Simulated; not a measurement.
MoOS, MoOSe, MoOTe: one prototype (Janus 2H monolayer), with S, Se, Te on the same site. Each was relaxed with r2SCAN in a PAW code, and the gaps are read on those cells (d direct, i indirect). All cells are spin-unpolarised, without nuclear motion, and some may be hypothetical.

**Question.** Order them by the HSE06 gap, smallest first (an overlap counts as negative).
A. MoOS
B. MoOSe
C. MoOTe

**Answer.** C (0.69 eV), B (1.32 eV), A (1.62 eV).

**Question.** And by the lattice length a, shortest first.
A. MoOS
B. MoOTe
C. MoOSe

**Answer.** A (2.991 Å), C (3.058 Å), B (3.182 Å).

No spin-orbit coupling is included; it can move band edges with weight on the heavy atoms by tenths of an eV.

The meshes of the hybrids are coarse, so their gaps aren't converged to the digits shown.

For some runs the program warns that the potential is rough where the density is thin, which bears on empty states near the vacuum.

Time and hardware: 10 of the runs behind this needed 6.6 to 65 s of wall time each (median 18 s), on 2 to 4 threads of AMD EPYC 7R13 (Zen 3) or Intel Xeon Platinum 8259CL (Skylake/Cascade Lake), plus one NVIDIA H100 GPU for 3 of the runs. Shared hosts; development build.
